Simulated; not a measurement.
## HfH$_{2}$ in the program, relaxation

input.yaml:

```yaml
crystal:
  lattice:
    - [0.0, 2.580949, 2.580949]
    - [2.580949, 0.0, 2.580949]
    - [2.580949, 2.580949, 0.0]
  atoms:
    - { symbol: H, position: [0.25, 0.25, 0.25] }
    - { symbol: H, position: [0.75, 0.75, 0.75] }
    - { symbol: Hf, position: [0.0, 0.0, 0.0] }
  symmetry: { tolerance: 0.0003 }
kpoints:
  mp_grid: { grid: [11, 11, 11], shift: [0, 0, 0] }
magnetization:
  spin_polarized: false
scf:
  occupations: { method: fermi_dirac }
  lower_state_search: "off"
hamiltonian:
  pseudopotentials: { kind: paw }
  xc: r2scan
basis:
  ecutwfc: 500
  fft_grid_basis: typed
relax:
  max_steps: 40
  cell: { p_target: 0.0 }
output:
  forces: true
  stress: true
  eigenvalues: true
  bader: true
  populations: true
  elf: true
  write_potential: true
  volumetric_format: npy
  dos:
    e_range: [-12, 8]
    de: 0.05
    projected: { site_lists: { H: [H], Hf: [Hf] } }
checkpoint:
  read: saved_state
```

Launch command:

```bash
dft run input.yaml --threads 2 --pin off --max-ram 3584MiB --backend cpu --events-out ev --progress --plain --runs-dir out
```

Origin of the cell: a known structure type with other elements, at an estimated volume, so it need not be a known compound.

The smearing width isn't typed, so it takes its default of 0.1 eV.

The saved state is a converged single point of the same cell.

Steps («new basis» is an SCF on plane waves selected anew at the same cell):

```
step  ΔF (meV/atom)  max force component (eV/Å)  P (GPa)  volume (Å³)  SCF iterations   step was
   1            0.0                       0.000   -24.96        34.38               7   accepted
   2         -209.2                       0.000   -15.52        29.60               9   accepted
   3         -270.5                       0.000     4.66        25.28               9   accepted
   4         -273.7                       0.000    -0.88        26.16               7   accepted
   5         -273.9                       0.000    -0.01        26.01               5   accepted
   6         -273.6                       0.000    -0.03        26.01               7  new basis
```

The starting structure.

Space group Fm-3m (No. 225); the run's cell has a = 3.650 Å, b = 3.650 Å, c = 3.650 Å, α = 60.00°, β = 60.00°, γ = 60.00°. Shortest distances: H–Hf 2.24 Å, H–H 2.58 Å.

The relaxed structure.

Space group Fm-3m (No. 225); the run's cell has a = 3.326 Å, b = 3.326 Å, c = 3.326 Å, α = 60.00°, β = 60.00°, γ = 60.00°. Shortest distances: H–Hf 2.04 Å, H–H 2.35 Å, Hf–Hf 3.33 Å.

```yaml
crystal:
  lattice:
    - [0.00000, 2.35162, 2.35162]
    - [2.35162, 0.00000, 2.35162]
    - [2.35162, 2.35162, 0.00000]
  atoms:
    - { symbol: H, position: [0.25000, 0.25000, 0.25000] }
    - { symbol: H, position: [0.75000, 0.75000, 0.75000] }
    - { symbol: Hf, position: [0.00000, 0.00000, 0.00000] }
```

- Free energy lowered by: 273.6 meV/atom
- Volume change: -24.36 %
- Final pressure: -0.03 GPa
- Relaxation steps listed: 6
- Formation energy (elements under the same functional, gases as molecules, uncorrected): -0.521 eV/atom
- Gap on the mesh: none (metal)

Caveats: no moments, though an odd count or open d shells may carry them; no spin-orbit coupling, though heavy elements are present; the relaxation held the start's symmetry, so the end may be a saddle point.

It ran for 23 s on 2 threads of Arm Neoverse V1 (shared host), peak memory 0.44 GiB, from a saved density.
